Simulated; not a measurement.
MgO: pressure against volume per atom

Periodic Kohn-Sham DFT of a crystal at fixed atoms; pressure and stress are positive in compression; the energy is the free energy less that of spherical unpolarised free atoms; site moments are those in the method's own spheres, positive along +z. The results are calculated, by an electronic-structure code.

Cell of the first row (space group F-43m, No. 216):
```
CELL_PARAMETERS angstrom
0.00000 2.25920 2.25920
2.25920 0.00000 2.25920
2.25920 2.25920 0.00000
ATOMIC_POSITIONS crystal
Mg 0.00000 0.00000 0.00000
O 0.25000 0.25000 0.25000
```

Settings of every row: method frozen-core PAW; functional PBE; relativity scalar; k mesh 13x13x13; filling fermi-dirac; smearing width 0.08 eV; wave cutoff 420 eV; paw set soft_2.

Atom start moment: 0 on all atoms.

Limits: the cell comes from a prototype or a list of computed structures and needn't be the stable phase.

| row | volume per atom (Å³) | pressure (GPa) |
| --- | --- | --- |
| 1 | 11.531 | 7.988 |
| 2 | 12.016 | 2.454 |
| 3 | 12.261 | 0.046 |
| 4 | 12.506 | -2.131 |
| 5 | 12.996 | ? |

Question: what pressure should row 5 give?

Worked fit of pressure. Take u = (V_r/V)^(2/3) − 1 with V_r = 12.139 Å³ an atom, which is twice the finite (Eulerian) strain; such expansions in the strain, on which the Birch-Murnaghan equation of state is built, carry the rest volume and the bulk modulus. The shown rows have u = 0.03485, 0.00681, -0.00664, -0.01966. Least squares give pressure = 1.2148 + 178.906 × u + 443.28 × u² GPa; a straight line predicts inner rows, each left out in turn, worse (root mean square 0.2 against 0.00083 GPa). All shown rows lie on it to the printed digit. The pressure vanishes at u = -0.0069, or V = 12.27 Å³ an atom, and there the bulk modulus at fixed shape and fractions is B = −V dP/dV = (2/3)(1 + u) dP/du = 114 GPa. The withheld row has u = -0.04446, so the fit gives 1.2148 + 178.906 × (-0.04446) + 443.28 × (-0.04446)² = -5.863 GPa.

The calculation gave -5.881 GPa. The fit lies 0.018 GPa (0.13 % of the column's range) above it; its largest miss of a shown row is 0.000 GPa. This row lies beyond the range of the fit.

Timing: 5 timed runs behind this (inputs of 2 atoms) needed 2.5 to 11 s of wall time each (median 2.5 s), on one thread of Arm Neoverse V2. Launch command: `dft run input.yaml --threads 1 --pin off --max-ram 2048MiB --backend cpu --events-out ev --progress --plain --runs-dir out`. The hosts were shared, and the program was a development build.
